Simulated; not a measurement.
## Polymorphs of ScBiTe₃S

Computed with DFT PBE, scalar-relativistic, plane waves, PAW. Settings: cutoff 420 eV, Γ-centred meshes spaced at most about 0.3 Å⁻¹, and about 0.25 Å⁻¹ or finer for metals (2π included), Gaussian smearing. No spin polarisation.

Energies over the elements count from the elements' standard structures at the same level, with no fitted energy shifts.

All energies are static (0 K, no zero-point motion). The comparison covers the computed candidates alone. No dispersion correction is applied, so the spacing and binding between layers, chains or molecules are poorly described (P4mm), and this can change margins and order among such cells. These runs have no spin–orbit coupling, which can matter for Bi and Te. The reference forms of S and Te are held partly by dispersion forces, which this level lacks.

Invented guesses were relaxed alike, and ends that match in structure were merged. ΔE counts from the first row. Coordination counts Bi, Sc or Te atoms around S (for each partner element, those within 1.25 times its shortest distance or 1.15 times the sum of covalent radii, where it is the nearest in units of that sum or under 1.3; a plus sign parts groups by distance over the sum of covalent radii; the shortest distance is added where it exceeds 1.18 times the sum of covalent radii). The ends were matched against large subsets of the Crystallography Open Database and the Materials Project, so a missing match doesn't prove that a structure is unreported.

| # | reached from | type and space group | atoms | Å³/atom | coordination | ΔE (meV/atom) | gap on mesh (eV) | in databases |
| --- | --- | --- | --- | --- | --- | --- | --- | --- |
| 1 | random cell | P4/mmm (No. 123) | 6 | 32.7 | S 2 | 0 | 0.00 | no match |
| 2 | random cell | P4mm (No. 99) | 6 | 44.6 | S 4+1 | 20 | 0.00 | no match |
| 3 | LaAlCuNi3 type (P-6m2) | P-6m2 (No. 187) | 6 | 27.6 | S 9 from 3.1 Å | 76 | 0.00 | no match |
| 4 | LaAlCuNi3 type (P-6m2) | P-6m2 (No. 187) | 6 | 29.9 | S 3 from 3.5 Å | 368 | 0.00 | no match |

The lowest: Space group P4/mmm (No. 123), tetragonal, a = 5.925 Å, c = 5.581 Å. Sc is surrounded by 2 Bi at 2.79 Å and 4 Te at 2.96 Å; around Bi lie 2 Sc at 2.79 Å; Te on a site of symmetry mmm has 2 Sc at 2.96 Å and 2 Te at 2.96 Å; Te on a site of symmetry 4/mmm is surrounded by 2 S at 2.79 Å and 4 Te at 2.96 Å; around S lie 2 Te at 2.79 Å. Its energy over the elements is +0.02 eV/atom. The formation energy is too near zero to say whether this cell lies below the elements. An observed structure of this formula, if there is one, may be missing.

```xyz
6
Lattice="5.9252 0.0000 0.0000 0.0000 5.9252 0.0000 0.0000 0.0000 5.5805" Properties=species:S:1:pos:R:3 pbc="T T T"
Sc    0.0000    0.0000    0.0000
Bi    0.0000    0.0000    2.7903
Te    0.0000    2.9626    0.0000
Te    2.9626    0.0000    0.0000
Te    2.9626    2.9626    0.0000
S     2.9626    2.9626    2.7903
```

The second: Space group P4mm (No. 99), tetragonal, a = 5.187 Å, c = 9.957 Å. Sc has 4 Te at 2.91 Å; Bi is surrounded by 1 Te at 2.73 Å and 1 S at 3.28 Å; around Te on a site of symmetry 2mm lie 2 S at 2.75 Å and 2 Sc at 2.91 Å; S is surrounded by 4 Te at 2.75 Å and 1 Bi at 3.28 Å; 1 more site not described. Counting Bi, Sc or Te atoms around S, the first has S 2 and the second has S 4+1. The first holds Te–Te nets (shortest 2.96 Å); in the second the shortest Te–Te distance is 3.67 Å. Cells relaxed within their symmetry can be saddle points.

```xyz
6
Lattice="5.1868 0.0000 0.0000 0.0000 5.1868 0.0000 0.0000 0.0000 9.9569" Properties=species:S:1:pos:R:3 pbc="T T T"
Sc    0.0000    0.0000    3.4423
Bi    2.5934    2.5934    2.4172
Te    2.5934    0.0000    4.7680
Te    0.0000    2.5934    4.7680
Te    2.5934    2.5934    9.6485
S     2.5934    2.5934    5.6930
```

Some structure types and database cells were kept out of the candidates from the start, so a known form may be missing.
